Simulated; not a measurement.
Structure search for HoAlTe3

All numbers below come from DFT PBE, scalar-relativistic, plane waves, PAW, and for the lanthanide a 4f-in-core norm-conserving potential. Settings: cutoff 690 eV, Γ-centred meshes spaced at most about 0.3 Å⁻¹, and about 0.25 Å⁻¹ or finer for metals (2π included), Gaussian smearing. No spin polarisation.

Energies over the elements count from the elements' standard structures at the same level, with no fitted energy shifts.

These are static total energies at zero pressure. The comparison covers the computed candidates alone. These runs have no spin–orbit coupling, which can matter for Te. The reference form of Te is held partly by dispersion forces, which this level lacks.

Invented guesses were relaxed alike, and ends that match in structure were merged. ΔE counts from the first row. Coordination counts Te atoms around Al and Ho (those within 1.25 times the shortest such distance or 1.15 times the sum of covalent radii, 1.27 where that leaves under three; a plus sign parts nearer from farther groups; the shortest distance is added where it exceeds 1.18 times the sum of covalent radii). The ends were matched against large subsets of the Crystallography Open Database and the Materials Project, so a missing match doesn't prove that a structure is unreported.

```json
{"#": "1", "reached from": "CsTlF3 type (Amm2)", "type and space group": "Amm2 (No. 38)", "atoms": "5", "Å³/atom": "39.0", "coordination": "Ho 6, Al 1+4", "ΔE (meV/atom)": "0", "gap on mesh (eV)": "0.00", "in databases": "no match"}
{"#": "2", "reached from": "NaNbO3 type (Pm-3m)", "type and space group": "cubic perovskite, Pm-3m (No. 221)", "atoms": "5", "Å³/atom": "30.0", "coordination": "Ho 12, Al 6", "ΔE (meV/atom)": "197", "gap on mesh (eV)": "0.00", "in databases": "no match"}
{"#": "3", "reached from": "random cell", "type and space group": "R-3m (No. 166)", "atoms": "5", "Å³/atom": "38.0", "coordination": "Ho 6, Al 6 from 3.6 Å", "ΔE (meV/atom)": "228", "gap on mesh (eV)": "0.00", "in databases": "no match"}
{"#": "4", "reached from": "random cell", "type and space group": "P6/mmm (No. 191)", "atoms": "5", "Å³/atom": "37.7", "coordination": "Ho 12 from 4.2 Å, Al 6 from 3.2 Å", "ΔE (meV/atom)": "792", "gap on mesh (eV)": "0.00", "in databases": "no match"}
```

The lowest: Space group Amm2 (No. 38), orthorhombic, a = 5.737 Å, b = 6.426 Å, c = 10.589 Å. Around Ho lie 2 Te at 2.89 Å, 4 Te at 3.07–3.12 Å and 2 Al at 3.74 Å; around Al lie 1 Te at 2.72 Å, 4 Te at 3.28 Å and 2 Ho at 3.74 Å; Te on a site of symmetry m is surrounded by 2 Ho at 3.07–3.12 Å, 2 Te at 3.16–3.26 Å and 2 Al at 3.28 Å; Te on a site of symmetry mm2 is surrounded by 1 Al at 2.72 Å and 2 Ho at 2.89 Å. Its energy over the elements is −0.44 eV/atom. It lies below the elements, which doesn't yet make it stable against other compounds or structures. An observed structure of this formula, if there is one, may be missing.

```
CELL_PARAMETERS angstrom
5.73716 0.00000 0.00000
0.00000 3.21311 5.29428
0.00000 -3.21311 5.29428
ATOMIC_POSITIONS crystal
Ho 0.00000 0.44123 0.44123
Al 0.50000 0.21411 0.21411
Te 0.00000 0.43859 0.94662
Te 0.50000 0.47115 0.47115
Te 0.00000 0.94662 0.43859
```

The second: Space group Pm-3m (No. 221), cubic, a = 5.315 Å. Ho has 12 Te at 3.76 Å; around Al lie 6 Te at 2.66 Å; around Te lie 2 Al at 2.66 Å, 4 Ho at 3.76 Å and 8 Te at 3.76 Å. Counting Te atoms around Al and Ho, the first has Ho 6, Al 1+4 and the second has Ho 12, Al 6. Cells relaxed within their symmetry can be saddle points.

```xyz
5
Lattice="5.3151 0.0000 0.0000 0.0000 5.3151 0.0000 0.0000 0.0000 5.3151" Properties=species:S:1:pos:R:3 pbc="T T T"
Ho    0.0000    0.0000    0.0000
Al    2.6576    2.6576    2.6576
Te    2.6576    2.6576    0.0000
Te    0.0000    2.6576    2.6576
Te    2.6576    0.0000    2.6576
```

Some candidate types were left out of the draw beforehand, so a known form may be missing.

The lanthanide is trivalent by construction, without f bands, f moments or other valences. The reference runs of the other elements, and any phases without the lanthanide, used 420 eV, which shifts energies against them by under 10 meV/atom. The lanthanide's reference is the lowest of its hcp, dhcp and fcc cells.
